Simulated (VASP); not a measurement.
Mn:

```xyz
4
Lattice="3.3348 0.0000 0.0000 -1.6674 2.8880 0.0000 0.0000 0.0000 5.5024" Properties=species:S:1:pos:R:3 pbc="T T T"
Mn    0.0000    1.9253    2.4073
Mn    1.6674    0.9627    5.1585
Mn    1.6674    0.9627    3.0951
Mn    0.0000    1.9253    0.3439
```

The cell was built by a generator and needn't be a form met in nature.

| Quantity | Value |
| --- | --- |
| Program | VASP 6.6.1 |
| Task | relaxation of cell and atoms |
| Functional | PBEsol |
| Potentials or basis | VASP PAW PBE potentials, release 64 (Mn_pv) |
| Cutoff | 600 eV |
| k mesh | 6 × 6 × 4 |
| Occupations | gaussian, width 0.1 eV |
| Spin | no spin polarisation |

At the start: pressure 18.5 GPa; volume 13.25 Å³/atom.

Where does the relaxation end?

Over 5 steps the energy falls by 70.5 meV/atom and the volume is 14.54 Å³/atom (+9.8 %); space group P6_3/mmc (No. 194, to 0.05 Å).

The path:
```
step  energy change (eV)  largest force (eV/Å)  pressure (GPa)  volume (Å³)
   1              0.0000                0.2296           18.51        52.99
   2              0.1503                0.0809          -15.16        65.62
   3             -0.2816                0.0505            0.17        58.09
   4             -0.2816                0.0462           -0.08        58.19
   5             -0.2819                0.0039           -0.01        58.17
```

Final structure:
```
Mn
1.0
     3.44649    0.00000    0.00000
    -1.72324    2.98475    0.00000
     0.00000    0.00000    5.65493
Mn
4
Direct
  0.33333 0.66667 0.43621
  0.66667 0.33333 0.93621
  0.66667 0.33333 0.56379
  0.33333 0.66667 0.06379
```

Caveat: the k mesh is coarse (spacing up to 0.36 Å⁻¹), so the values aren't converged; the PAW data sets were made with another functional, which shifts forces and pressure a little; the run has no spin polarisation.

The PBEsol cell relaxation behind this (4 atoms in its input) needed 2.6 min on one MPI rank of AMD EPYC 7R13 (Zen 3). The command was `mpirun -np 1 vasp_std > vasp.out`. The host was shared with other jobs, which can slow a run.
